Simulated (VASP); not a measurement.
## From VASP inputs to the unnamed code: CsI (distorted zincblende)

INCAR

```
LASPH = .TRUE.
LWAVE = .FALSE.
IBRION = -1
LELF = .TRUE.
ENCUT = 520
LREAL = .FALSE.
NSW = 0
NBANDS = 15
LCHARG = .TRUE.
EDIFF = 1E-7
ISIF = 2
ISMEAR = -1
PREC = Accurate
GGA = PE
NELM = 120
SIGMA = 0.02
```

KPOINTS

```
KPOINTS created by Atomic Simulation Environment
0
Gamma
4 4 4
0 0 0
```

POSCAR

```
Cs I
 1.0000000000000000
     0.0240000000000000    4.4221000000000004    4.4222000000000001
     4.3270999999999997    0.0308000000000000    4.4154999999999998
     4.3411999999999997    4.4292999999999996    0.0167000000000000
 Cs  I
   1   1
Cartesian
  0.0264792200000000  0.0248312800000000  0.0067117700000000
  2.1200834700000000  2.1703720700000000  2.1723891399999999
```

VASP ran with the recommended PBE PAW datasets (16 valence electrons in the cell).

Write an unnamed-code input for this cell and level of theory.



```yaml
crystal:
  lattice:
    - [0.024, 4.4221, 4.4222]
    - [4.3271, 0.0308, 4.4155]
    - [4.3412, 4.4293, 0.0167]
  atoms:
    - { symbol: Cs, position: [0.0005, 0.001, 0.0051] }
    - { symbol: I, position: [0.2458, 0.2449, 0.2429] }
kpoints:
  mp_grid: { grid: [4, 4, 4] }
hamiltonian:
  xc: pbe
scf:
  occupations: { method: fermi_dirac, width: 0.02 }
  n_extra_bands: 4
output:
  forces: true
  stress: true
  eigenvalues: true
```

Other inputs would serve too.

```tsv
	VASP	unnamed code
gap between bands v and c on the k mesh	3.70 eV	3.70 eV
least direct gap on the k mesh	3.82 eV	3.82 eV
pressure	0.0 GPa	0.0 GPa
largest force	0.10 eV/Å	0.10 eV/Å
```

Datasets and cutoffs are each program's own. VASP's cell holds 16 valence electrons and the unnamed code's 26. The unnamed code's stress includes a Pulay correction; VASP's doesn't.

Run time: the PBE single point behind this (2 atoms in its input) needed 1.8 min of wall time on one MPI rank of Intel Xeon Platinum 8488C. The command was `mpirun -np 1 vasp_std`. The host was shared, so the time is rough.
